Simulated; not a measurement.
**CdHgTe2 (ordered alloy on zincblende lattice): optics inputs, tried as typed**

Which of these optics inputs for CdHgTe2 (ordered alloy on zincblende lattice) end well? Each is run as it stands.

Program: an electronic-structure code. Level of theory: plane waves, PAW; the settings change from run to run, as each input shows. These are calculated values, not measurements.

4 further runs of the same task are left out: 4 that didn't finish.

### 1 The starting structure

The structure is trigonal, space group R3m (No. 160). The conventional cell has a = 4.647 Å, b = 4.647 Å, c = 22.709 Å, α = 90.00°, β = 90.00°, γ = 120.00°. Cd (site symmetry 3m) has 4 Te at 2.84 Å as nearest neighbours. Hg (site symmetry 3m) is surrounded by 4 Te at 2.85 Å. Te (site symmetry 3m) has 3 Cd at 2.84 Å and 1 Hg at 2.85 Å as nearest neighbours. Te (site symmetry 3m) has 1 Cd at 2.84 Å and 3 Hg at 2.85 Å as nearest neighbours.

Coordinates:

```
CELL_PARAMETERS angstrom
2.32332 1.34137 7.56972
-2.32332 1.34137 7.56972
0.00000 -2.68274 7.56972
ATOMIC_POSITIONS crystal
Cd 0.00033 0.00033 0.00033
Hg 0.49999 0.49999 0.49999
Te 0.37454 0.37454 0.37454
Te 0.87514 0.87514 0.87514
```

The cell was relaxed beforehand with r2SCAN; those runs aren't shown. No run includes spin-orbit coupling, which matters for Hg, Te.

### 2 Try 1

The input, input.yaml:

```yaml
crystal:
  lattice:
    - [2.3233203813, 1.3413696475, 7.5697176049]
    - [-2.3233203813, 1.3413696475, 7.5697176049]
    - [0.0, -2.6827392951, 7.5697176049]
  atoms:
    - { symbol: Cd, position: [1.0003317132, 0.0003317132, 0.0003317132] }
    - { symbol: Hg, position: [0.4999851469, 0.4999851469, 0.4999851469] }
    - { symbol: Te, position: [0.3745431268, 0.3745431268, 0.3745431268] }
    - { symbol: Te, position: [0.875140013, 0.875140013, 0.875140013] }
kpoints:
  mp_grid: { grid: [4, 4, 4] }
hamiltonian:
  xc: lda
scf:
  occupations: { method: fermi_dirac, width: 0.02 }
output:
  optics:
    e_range: [0, 20]
    de: 0.05
    sigma: 0.25
    scissors: 0
    scheme: gaussian
    drude_damping: 0.05
    bands: auto
    kdotp_interpolation: "off"
```

Started as:

```sh
dft run input.yaml --threads 4 --pin off --max-ram 3686MiB --backend cpu --events-out ev --progress --plain --runs-dir out
```

Output:

```text
Warning: RAYON_NUM_THREADS=4 ignored (pool sized by the plan → 4); use --threads N
basis.fft_grid_basis auto: the FFT boxes are laid along the combinations [[1, 0, -1], [0, 1, -1], [0, 0, 1]] of the cell's own vectors, 4.647, 4.647 and 8.031 Å long. The dense box has 32×32×54 points. Along the cell's own vectors, as sized, it would have 54×54×54, 2.85 times as many. Of the 6 symmetry operations that the crystal satisfies within crystal.symmetry.tolerance (time reversal apart; of a slab, those that keep its plane) the dense box along the cell's own vectors carries 6, and the one as laid loses 4 of those. basis.fft_grid_basis: typed keeps the cell's own vectors: state it where this run's energies or levels are differenced outside the engine with another run's, or held beside a run that keeps those vectors.
Engine: dft, aarch64-unknown-linux-gnu
Pseudopotentials: kind: paw
Pseudopotential: Cd, paw, valence charge 20, recommended cutoff 420 eV (normal), Cd.paw
Pseudopotential: Hg, paw, valence charge 20, recommended cutoff 420 eV (normal), Hg.paw
Pseudopotential: Te, paw, valence charge 16, recommended cutoff 420 eV (normal), Te.paw
Functional definition: SPW92
  exchange = slater_x
  correlation = pw_c
Crystal: 4 atoms, lattice volume = 141.543 Å³
Basis set: ecut = 420 eV, 2791 PW (Γ), FFT grids on a1−a3, a2−a3, a3
Bands: 44, of which v1, the nominal top of the filled ones, is band 36 counted from 1 (35 counted from 0)
Symmetry: 6 space group operations
Space group: R3m (ITA 160), of the structure as read, at distance tolerance 5.2e-5 Å
k-points: 13 of 64 (time reversal used)
Non-local potential: Cd, projectors of the file, l = 0: 3, l = 1: 2, l = 2: 2, l = 3: 1
Non-local potential: Hg, projectors of the file, l = 0: 3, l = 1: 2, l = 2: 2, l = 3: 1
Non-local potential: Te, projectors of the file, l = 0: 2, l = 1: 2, l = 2: 2, l = 3: 2
PAW form: soft (Blöchl's): semilocal exchange-correlation on the pseudo side does not see the compensation charge
PAW frozen core: Cd, regenerated for the run's functional, and the local potential with it (the file was generated under x = pbe(κ = 0.804, μ = 0.2195149727645171), c = pbe(β = 0.06672455060314922))
PAW frozen core: Hg, regenerated for the run's functional, and the local potential with it (the file was generated under x = pbe(κ = 0.804, μ = 0.2195149727645171), c = pbe(β = 0.06672455060314922))
PAW frozen core: Te, regenerated for the run's functional, and the local potential with it (the file was generated under x = pbe(κ = 0.804, μ = 0.2195149727645171), c = pbe(β = 0.06672455060314922))
PAW one-centre angular grid: Cd, 590 points (default); XC on 64 Gauss nodes
PAW one-centre angular grid: Hg, 590 points (default); XC on 64 Gauss nodes
PAW one-centre angular grid: Te, 590 points (default); XC on 64 Gauss nodes
Initial density: superposition of atomic densities (neutral atoms: chi_scale 0, normalization atom), corrected by the library's trained network
Initial wavefunctions: pseudopotential atomic-orbital guess
Functional: x = slater, c = lda
SCF iter   1: F=—  HF=-35295.537791 eV  |F-HF|=—  |Δ(HF+E_count)|=         —  Δρ=5.38e-3  dr2=2.85e-2  ethr=1.77e-3  ⟨swp⟩=7.4  Hψ=2302  notcnv=0  defer=1
preconditioner: auto → LDOS  [insulator: Δε(μ)=0.660 eV  Ē_g=10.643 eV  σ=0.020 eV  W_gap=0.65  n_scr=28 (ndim 8)  ℏωp=18.7 eV  f_vac=0.199  D(μ)=1.04/eV (n_scr^D=2)  ε∞_Penn≈4.1  β→1.0]
SCF iter   2: F=—  HF=-35295.536325 eV  |F-HF|=—  |Δ(HF+E_count)|=   1.47e-3  Δρ=4.03e-3  dr2=1.79e-2  ethr=3.96e-5  ⟨swp⟩=3.0  Hψ=1276  notcnv=0  defer=31
SCF iter   3: F=—  HF=-35295.528638 eV  |F-HF|=—  |Δ(HF+E_count)|=   7.69e-3  Δρ=7.91e-4  dr2=6.75e-4  ethr=2.49e-5  ⟨swp⟩=2.5  Hψ=1077  notcnv=0  defer=31
SCF iter   4: F=—  HF=-35295.528458 eV  |F-HF|=—  |Δ(HF+E_count)|=   1.81e-4  Δρ=1.09e-4  dr2=3.48e-5  ethr=9.38e-7  ⟨swp⟩=2.0  Hψ=995  notcnv=0  defer=31
SCF iter   5: F=—  HF=-35295.528367 eV  |F-HF|=—  |Δ(HF+E_count)|=   9.10e-5  Δρ=2.76e-5  dr2=3.26e-6  ethr=4.83e-8  ⟨swp⟩=2.0  Hψ=906  notcnv=0  defer=31
SCF iter   6: F=—  HF=-35295.528404 eV  |F-HF|=—  |Δ(HF+E_count)|=   3.77e-5  Δρ=9.81e-6  dr2=1.98e-7  ethr=4.53e-9  ⟨swp⟩=2.0  Hψ=880  notcnv=0  defer=31
SCF iter   7: F=—  HF=-35295.528404 eV  |F-HF|=—  |Δ(HF+E_count)|=   4.11e-8  Δρ=3.09e-6  dr2=1.49e-8  ethr=2.75e-10  ⟨swp⟩=2.0  Hψ=746  notcnv=0  defer=31
SCF iter   8: F=—  HF=-35295.528404 eV  |F-HF|=—  |Δ(HF+E_count)|=   1.38e-9  Δρ=7.07e-7  dr2=9.11e-10  ethr=2.07e-11  ⟨swp⟩=2.0  Hψ=697  notcnv=0  defer=31
SCF iter   9: F=—  HF=-35295.528404 eV  |F-HF|=—  |Δ(HF+E_count)|=  2.04e-10  Δρ=1.43e-7  dr2=2.89e-11  ethr=1.27e-12  ⟨swp⟩=2.0  Hψ=756  notcnv=0  defer=31
SCF iter  10: F=-35295.528404 eV  HF=-35295.528404 eV  |F-HF|=1.46e-11  |Δ(HF+E_count)|=    0.00e0  Δρ=2.53e-8  dr2=8.68e-13  ethr=1.00e-12  ⟨swp⟩=8.2  Hψ=1742  notcnv=0
SCF 1 converged in 10 iterations: F = -35295.528404 eV  dr2 = 8.68e-13
NSCF: frozen V_eff on 13 k-points
SCF converged after 10 iterations
Free energy (F): -35295.528404 eV
Harris-Foulkes:  -35295.528404 eV  (|F-HF|=1.46e-11)
Internal energy: -35295.527240 eV  (E = F + TS)
E sigma→0 (E₀):  -35295.527822 eV
Entropy (-TS):   -0.001164 eV (-0.291 meV/atom)
Fermi energy:    7.170203 eV
--- Per-component energies (eV) ---
  E_band       = -1618.431033
  E_kinetic    = 1470.875260
  E_local      = -10436.291331  (includes V_loc(G=0)·N_el)
  E_nonlocal   = -488.125946
  E_hartree    = 5140.321410
  E_xc         = -640.516246
  E_vxc        = -691.019740  (∫ρ·V_xc dr)
  E_paw        = -22623.005509  (= ΣΔE_a)
  E_vpaw       = -1754.512467  (= ΣTr[D̂ρ^β])
  E_aug_tail   = 0.000418  (compensation charges beyond the density's cutoff)
  E_ewald      = -7721.485280
  E_core_change = 2.699984  (= ΣΔE_core)
  E_smearing   = -0.001164  (= −TS)
  E_closure    = 0.000000  (closes the sum)
  Σ components = -35295.528404   (vs F -35295.528404, Δ=0.00e0)
--- Band table (eV; the first three rows and the last of 13) ---
  k-point 0: bands = ["-107.5477", "-94.8739", "-56.0165", "-56.0124", "-56.0124", "-55.8498", "-55.8485", "-55.8485", "-29.1111", "-29.1111", "-29.0989", "-29.0964", "-29.0964", "-29.0279", "-29.0154", "-29.0154", "-28.9941", "-28.9941", "-4.2749", "-3.8077", "-1.1788", "-1.1788", "-0.9963", "-0.9774", "-0.9774", "0.3432", "0.3432", "0.7006", "0.7365", "0.7365", "2.3585", "6.2910", "6.2910", "6.7332", "7.1411", "7.1624", "7.1624", "8.3040", "11.5332", "11.5332", "11.5524", "12.2068", "12.2068", "13.7840"]
  k-point 1: bands = ["-107.5477", "-94.8739", "-56.0165", "-56.0124", "-56.0124", "-55.8498", "-55.8485", "-55.8485", "-29.1112", "-29.1109", "-29.0988", "-29.0965", "-29.0964", "-29.0277", "-29.0155", "-29.0154", "-28.9941", "-28.9939", "-4.0628", "-3.7317", "-1.1385", "-1.1074", "-1.0025", "-0.9731", "-0.9139", "0.4186", "0.4197", "0.6762", "0.7417", "0.7905", "2.5255", "4.4624", "4.7316", "5.8965", "6.4196", "6.4326", "8.8991", "9.7115", "10.8734", "11.7812", "12.4813", "12.5794", "13.3021", "13.5110"]
  k-point 2: bands = ["-107.5477", "-94.8739", "-56.0165", "-56.0125", "-56.0124", "-55.8498", "-55.8485", "-55.8485", "-29.1114", "-29.1108", "-29.0986", "-29.0965", "-29.0963", "-29.0276", "-29.0156", "-29.0154", "-28.9941", "-28.9937", "-3.7638", "-3.7295", "-1.1042", "-1.0615", "-0.9935", "-0.9607", "-0.7668", "0.4815", "0.5233", "0.7149", "0.7677", "0.9245", "2.2972", "3.0140", "4.9399", "5.0975", "5.6302", "5.7921", "9.3920", "9.7466", "11.2311", "11.3328", "13.0672", "13.1463", "13.5856", "13.7846"]
  k-point 12: bands = ["-107.5477", "-94.8739", "-56.0165", "-56.0124", "-56.0124", "-55.8498", "-55.8485", "-55.8485", "-29.1111", "-29.1111", "-29.0989", "-29.0964", "-29.0964", "-29.0279", "-29.0154", "-29.0154", "-28.9941", "-28.9941", "-4.1217", "-3.9698", "-1.1776", "-1.1776", "-1.0489", "-0.9762", "-0.9762", "0.3390", "0.3390", "0.4629", "0.7354", "0.7354", "3.7406", "4.5071", "6.5296", "6.5296", "6.8401", "6.8401", "8.0392", "8.6536", "11.9559", "12.0134", "12.0134", "12.1662", "12.1834", "12.1834"]
```

Wall time 35 s (4 threads of Arm Neoverse N1, shared host); peak memory 1 GiB.

From the head of optics.tsv:

```
# drude_damping_ev = 5e-2
# drude_plasma_energy_squared_ev2(xx yy zz xy xz yz) = 0.002836 0.002836 0.008879 -0.000000 -0.000000 -0.000000
# drude_plasma_energy_ev(xx yy zz) = 0.053253 0.053253 0.094228
# f_sum_n_eff(xx yy zz) = 64.246967 64.246967 62.438139 of n_electrons = 72.000000
# n_bands = 164
# n_bands_set_by = photon_energy
# valid_up_to_ev = 46.786433
```

The dielectric function from optics.tsv (yy equals xx), one row in 9 (narrow peaks fall between the rows):

```tsv
E (eV)	ε₂ xx	ε₂ zz	ε₁ xx	ε₁ zz
0.05	4.13	2.88	46.00	21.60
0.50	27.65	10.32	25.73	11.00
0.95	16.54	0.37	8.54	14.26
1.40	14.35	11.67	17.45	26.39
1.85	18.42	19.01	6.86	-5.07
2.30	13.61	2.24	-2.54	3.54
2.75	8.44	2.13	2.34	9.33
3.20	5.67	12.58	5.21	9.61
3.65	11.66	9.98	9.87	-0.22
4.10	17.94	11.47	-0.70	7.56
4.55	7.38	7.85	-6.57	-2.55
5.00	3.56	7.35	-0.68	0.28
5.45	9.10	7.74	0.76	-0.15
5.90	7.72	7.64	-3.64	0.23
6.35	4.62	7.68	-3.52	-4.26
6.80	2.63	1.93	-2.77	-3.63
7.25	2.78	2.31	-1.57	-1.42
7.70	2.21	2.29	-1.27	-1.17
8.15	2.74	2.29	-1.80	-1.45
8.60	2.34	2.03	-1.31	-0.69
9.05	1.77	1.64	-1.94	-1.64
9.50	1.00	1.23	-1.43	-0.84
9.95	0.81	1.05	-0.68	-0.47
10.40	0.69	0.74	-0.41	-0.35
10.85	0.96	0.93	-0.14	-0.14
11.30	0.92	0.91	-0.23	0.04
11.75	0.90	0.99	-0.07	0.01
12.20	0.78	0.74	0.02	0.10
12.65	0.71	0.76	0.10	0.15
13.10	1.04	0.95	0.28	0.29
13.55	0.77	0.73	-0.34	-0.08
14.00	0.39	0.43	0.09	0.20
14.45	0.45	0.51	0.28	0.39
14.90	0.52	0.51	0.31	0.31
15.35	0.34	0.36	0.32	0.48
15.80	0.39	0.45	0.61	0.62
16.25	0.47	0.48	0.64	0.62
16.70	0.66	0.57	0.66	0.75
17.15	0.62	0.63	0.50	0.56
17.60	0.52	0.50	0.48	0.51
18.05	0.46	0.45	0.57	0.62
18.50	0.51	0.54	0.58	0.63
18.95	0.46	0.42	0.53	0.56
19.40	0.42	0.39	0.53	0.60
19.85	0.39	0.35	0.54	0.66
```

Tallest peaks of ε₂ (mean of the periodic axes): 22.4 at 0.45 eV, 23.5 at 1.65 eV, 16.0 at 4.15 eV.

[end of part 1 of 2]
